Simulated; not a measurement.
input.yaml

```yaml
crystal:
  lattice:
    - [2.4871376722, 0.0, 0.0]
    - [0.0, 2.4871376722, 0.0]
    - [0.0, 0.0, 3.6778615003]
  atoms:
    - { symbol: Fe, position: [1.0, 0.0, 0.0], spin: 1.193 }
    - { symbol: Fe, position: [0.5, 0.5, 0.5], spin: -1.193 }
hamiltonian:
  xc: pbesol
  pseudopotentials:
    kind: paw
    paw:
      Fe: "pseudopotentials/Fe.paw"
basis:
  ecutwfc: 420
  fft_grid_basis: typed
kpoints:
  mp_grid: { grid: [15, 15, 10], shift: [0, 0, 0] }
magnetization:
  spin_polarized: true
scf:
  occupations: { method: fermi_dirac, width: 0.05 }
  lower_state_search: "off"
output:
  stress: true
```

Terminal output

```
Warning: the record states the generating functional pbe (its physics header spells it `PBE`), which answers neither for hamiltonian.xc's functional nor for the pbesol family's — results may be inconsistent (PPs are generated against a specific XC)
Engine: dft, x86_64-unknown-linux-gnu
Pseudopotentials: kind: paw
Pseudopotential: Fe, paw, valence charge 16, recommended cutoff 420 eV (normal) 
Functional definition: PBEsol
  exchange = pbesol_x
  correlation = pbesol_c
Crystal: 2 atoms, lattice volume = 22.751 Å³
Basis set: ecut = 420 eV, 437 PW (Γ)
Bands: 22, of which v1, the nominal top of the filled ones, is band 16 counted from 1 (15 counted from 0)
Symmetry: 16 space group operations
Space group: P4/mmm (ITA 123), of the structure as read, at distance tolerance 2.8e-5 Å
Magnetic group: BNS 123.350 (UNI 1010), of the structure as read, at distance tolerance 2.8e-5 Å
k-points: 216 of 2250
Non-local potential: Fe, projectors of the file, l = 0: 3, l = 1: 2, l = 2: 3, l = 3: 1
PAW form: soft (Blöchl's): semilocal exchange-correlation on the pseudo side does not see the compensation charge
PAW frozen core: Fe, regenerated for the run's functional, and the local potential with it (the file was generated under x = pbe(κ = 0.804, μ = 0.2195149727645171), c = pbe(β = 0.06672455060314922))
PAW one-centre angular grid: Fe, 590 points (default); XC on 64 Gauss nodes
Initial density: superposition of atomic densities (chi_scale 0.1, normalization cell)
Starting moments: Σ|m| = 2.386 μB on 2 of 2 sites
Starting magnetic order: antiferromagnet; a translation exchanges its spin sublattices: spin-degenerate at every k-point
Initial wavefunctions: pseudopotential atomic-orbital guess
Functional: x = pbesol(κ = 0.804, μ = 0.12345679012345678), c = pbesol(β = 0.046)
the translation (0.5, 0.5, 0.5) carries every atom to within crystal.symmetry.tolerance of an atom of its element with the starting moment reversed, but both spin channels are solved: the dense FFT box has an odd point count along it
SCF iter   1: F=—  HF=-8897.780242 eV  |F-HF|=—  |Δ(HF+E_count)|=         —  Δρ=6.13e-2 (↑6.13e-2 ↓6.13e-2)  dr2=1.97e0  dr2_m=4.53e-2  M=0.000 μB ∫|m|=2.297 μB  β_m=1.00  ethr=3.10e-3  ⟨swp⟩=4.5  Hψ=35218  notcnv=0
SCF iter   2: F=—  HF=-8897.479098 eV  |F-HF|=—  |Δ(HF+E_count)|=   3.01e-1  Δρ=2.57e-2 (↑2.57e-2 ↓2.57e-2)  dr2=2.83e-1  dr2_m=4.03e-2  M=0.000 μB ∫|m|=2.514 μB  β_m=1.00  ethr=3.10e-3  ⟨swp⟩=2.8  Hψ=18200  notcnv=0  defer=20
SCF iter   3: F=—  HF=-8897.393885 eV  |F-HF|=—  |Δ(HF+E_count)|=   8.52e-2  Δρ=1.05e-2 (↑1.05e-2 ↓1.05e-2)  dr2=1.53e-2  dr2_m=1.80e-2  M=-0.000 μB ∫|m|=2.659 μB  β_m=1.00  ethr=8.83e-4  ⟨swp⟩=2.6  Hψ=14639  notcnv=0  defer=20
SCF iter   4: F=—  HF=-8897.385077 eV  |F-HF|=—  |Δ(HF+E_count)|=   8.81e-3  Δρ=6.33e-3 (↑6.33e-3 ↓6.32e-3)  dr2=1.51e-3  dr2_m=7.62e-3  M=-0.000 μB ∫|m|=2.759 μB  β_m=1.00  ethr=4.77e-5  ⟨swp⟩=2.6  Hψ=20614  notcnv=0  defer=20
SCF iter   5: F=—  HF=-8897.407165 eV  |F-HF|=—  |Δ(HF+E_count)|=   2.21e-2  Δρ=5.45e-3 (↑5.39e-3 ↓5.45e-3)  dr2=1.83e-3  dr2_m=5.32e-3  M=0.000 μB ∫|m|=2.839 μB  β_m=1.00  ethr=4.72e-6  ⟨swp⟩=2.1  Hψ=13551  notcnv=0  defer=20
SCF iter   6: F=—  HF=-8897.423552 eV  |F-HF|=—  |Δ(HF+E_count)|=   1.64e-2  Δρ=4.78e-3 (↑4.78e-3 ↓4.59e-3)  dr2=1.50e-3  dr2_m=3.88e-3  M=-0.001 μB ∫|m|=2.907 μB  β_m=1.00  ethr=4.72e-6  ⟨swp⟩=2.0  Hψ=11271  notcnv=0  defer=20
SCF iter   7: F=—  HF=-8897.435726 eV  |F-HF|=—  |Δ(HF+E_count)|=   1.22e-2  Δρ=4.31e-3 (↑4.31e-3 ↓4.19e-3)  dr2=1.59e-3  dr2_m=2.99e-3  M=-0.001 μB ∫|m|=2.966 μB  β_m=0.30  ethr=4.69e-6  ⟨swp⟩=1.4  Hψ=10134  notcnv=0  defer=16
Mixer restart at iter 7: flushing history
spin-set hold released at iteration 7 (site moments contracting): the magnetisation degrees of freedom join the quasi-Newton model from the next iteration; the mixer history was flushed
SCF iter   8: F=—  HF=-8897.448250 eV  |F-HF|=—  |Δ(HF+E_count)|=   1.25e-2  Δρ=5.73e-3 (↑4.91e-3 ↓5.73e-3)  dr2=5.12e-4  dr2_m=5.66e-3  M=0.002 μB ∫|m|=3.006 μB  β_m=0.49  ethr=4.69e-6  ⟨swp⟩=2.1  Hψ=16511  notcnv=0  defer=14
SCF iter   9: F=—  HF=-8897.487425 eV  |F-HF|=—  |Δ(HF+E_count)|=   3.92e-2  Δρ=2.85e-2 (↑2.85e-2 ↓1.83e-2)  dr2=5.04e-1  dr2_m=1.54e-2  M=-0.114 μB ∫|m|=3.137 μB  β_m=0.25  ethr=1.60e-6  ⟨swp⟩=2.5  Hψ=20261  notcnv=0  defer=14  recentre
SCF iter  10: F=—  HF=-8897.465171 eV  |F-HF|=—  |Δ(HF+E_count)|=   2.23e-2  Δρ=1.11e-2 (↑3.52e-3 ↓1.11e-2)  dr2=1.89e-2  dr2_m=1.02e-2  M=0.022 μB ∫|m|=3.118 μB  β_m=0.20  ethr=1.60e-6  ⟨swp⟩=2.2  Hψ=21265  notcnv=0  defer=13
SCF iter  11: F=—  HF=-8897.469352 eV  |F-HF|=—  |Δ(HF+E_count)|=   4.18e-3  Δρ=5.31e-3 (↑5.31e-3 ↓4.50e-3)  dr2=7.52e-4  dr2_m=4.80e-3  M=-0.002 μB ∫|m|=3.211 μB  β_m=0.38  ethr=1.60e-6  ⟨swp⟩=2.0  Hψ=20098  notcnv=0  defer=13
SCF iter  12: F=—  HF=-8897.471581 eV  |F-HF|=—  |Δ(HF+E_count)|=   2.23e-3  Δρ=5.08e-4 (↑5.08e-4 ↓5.05e-4)  dr2=9.61e-6  dr2_m=5.05e-5  M=0.000 μB ∫|m|=3.356 μB  β_m=0.69  ethr=1.60e-6  ⟨swp⟩=2.0  Hψ=18178  notcnv=0  defer=13
SCF iter  13: F=—  HF=-8897.471629 eV  |F-HF|=—  |Δ(HF+E_count)|=   4.76e-5  Δρ=2.36e-4 (↑2.36e-4 ↓2.34e-4)  dr2=1.82e-6  dr2_m=1.10e-5  M=-0.000 μB ∫|m|=3.353 μB  β_m=0.84  ethr=3.00e-8  ⟨swp⟩=2.8  Hψ=17343  notcnv=0  defer=13
SCF iter  14: F=—  HF=-8897.471644 eV  |F-HF|=—  |Δ(HF+E_count)|=   1.49e-5  Δρ=4.64e-5 (↑4.64e-5 ↓4.30e-5)  dr2=1.48e-7  dr2_m=3.16e-7  M=-0.000 μB ∫|m|=3.355 μB  β_m=0.92  ethr=5.69e-9  ⟨swp⟩=2.1  Hψ=16356  notcnv=0  defer=13
iter 15 met the thresholds in force, and the SCF goes on: an eigenvalue changes by 1.03 meV, over its tolerance of 0.50 meV (output.eigenvalues, Limitations)
SCF iter  15: F=-8897.471644 eV  HF=-8897.471644 eV  |F-HF|=9.40e-8  |Δ(HF+E_count)|=   4.19e-7  Δρ=1.77e-5 (↑1.77e-5 ↓1.73e-5)  dr2=9.86e-8  dr2_m=5.51e-9  M=-0.000 μB ∫|m|=3.356 μB  β_m=0.79  ethr=3.13e-10  ⟨swp⟩=4.0  Hψ=31492  notcnv=0
iter 16 met the thresholds in force, and the SCF goes on: an eigenvalue changes by 0.54 meV, over its tolerance of 0.50 meV (output.eigenvalues, Limitations)
SCF iter  16: F=-8897.471644 eV  HF=-8897.471644 eV  |F-HF|=9.20e-9  |Δ(HF+E_count)|=   3.17e-8  Δρ=4.78e-6 (↑4.78e-6 ↓3.90e-6)  dr2=1.13e-8  dr2_m=1.72e-9  M=-0.000 μB ∫|m|=3.356 μB  β_m=1.00  ethr=3.08e-10  ⟨swp⟩=1.9  Hψ=28392  notcnv=0
Mixer restart at iter 16: flushing history
SCF iter  17: F=-8897.471640 eV  HF=-8897.471644 eV  |F-HF|=4.46e-6  |Δ(HF+E_count)|=   2.01e-7  Δρ=6.99e-5 (↑6.88e-5 ↓6.99e-5)  dr2=4.59e-6  dr2_m=6.60e-8  M=-0.000 μB ∫|m|=3.356 μB  β_m=1.00  ethr=3.52e-11  ⟨swp⟩=2.1  Hψ=16683  notcnv=0  defer=13  κ⁻¹=1.0e0(r=1)
SCF iter  18: F=-8897.471644 eV  HF=-8897.471644 eV  |F-HF|=8.52e-9  |Δ(HF+E_count)|=   1.99e-7  Δρ=4.22e-6 (↑4.00e-6 ↓4.22e-6)  dr2=1.01e-8  dr2_m=5.36e-10  M=-0.000 μB ∫|m|=3.356 μB  ethr=3.52e-11  ⟨swp⟩=1.8  Hψ=29550  notcnv=0
SCF 1 converged in 18 iterations: F = -8897.471644 eV  dr2 = 1.01e-8
SCF converged after 18 iterations
an eigenvalue changed by more than its tolerance at an iteration that met the thresholds in force, so the SCF went on 2 times, its first undamped step at iteration 16: the last check found none over its tolerance
Magnetization: -0.0000 μB (16.0000 up, 16.0000 down)
Absolute magnetization: 3.3556 μB (∫|ρ↑−ρ↓|, with the PAW one-centre terms)
Spin contamination: 1.2292 ħ² per cell (⟨S²⟩ above its minimum at these occupations)
Per-site moments (μB) at R_I (Å): [(1.6225375116867482, 1.0259442897825), (-1.6225754867703654, 1.0259442897825)]
Free energy (F): -8897.471644 eV
Harris-Foulkes:  -8897.471644 eV  (|F-HF|=8.52e-9)
Internal energy: -8897.448667 eV  (E = F + TS)
E sigma→0 (E₀):  -8897.460155 eV
Entropy (-TS):   -0.022977 eV (-11.489 meV/atom)
Fermi energy:    18.584264 eV
--- Per-component energies (eV) ---
  E_band       = -431.027004
  E_kinetic    = 701.491143
  E_local      = -4124.110715  (includes V_loc(G=0)·N_el)
  E_nonlocal   = 434.919317
  E_hartree    = 1725.142861
  E_xc         = -234.614021
  E_vxc        = -303.368036  (∫ρ·V_xc dr)
  E_paw        = -2666.662786  (= ΣΔE_a)
  E_vpaw       = -590.251342  (= ΣTr[D̂ρ^β])
  E_aug_tail   = 0.001604  (compensation charges beyond the density's cutoff)
  E_ewald      = -4733.974473
  E_core_change = 0.358403  (= ΣΔE_core)
  E_smearing   = -0.022977  (= −TS)
  E_closure    = 0.000000  (closes the sum)
  Σ components = -8897.471644   (vs F -8897.471644, Δ=0.00e0)
--- Stress (GPa, compression-positive) ---
      -22.809456       0.000000       0.000000
        0.000000     -22.809456       0.000000
        0.000000       0.000000     -15.423809
  P = ⅓ Tr σ = -20.3476 GPa (-203.476 kbar)
```

Launched by

```sh
dft run input.yaml --threads 2 --pin off --max-ram 5120MiB --backend cpu --events-out ev --progress --plain --runs-dir out
```

On 2 threads of Intel(R) Xeon(R) 6975P-C (Granite Rapids) (shared host) this took about 8.4 s of wall time and 15 s of CPU time.
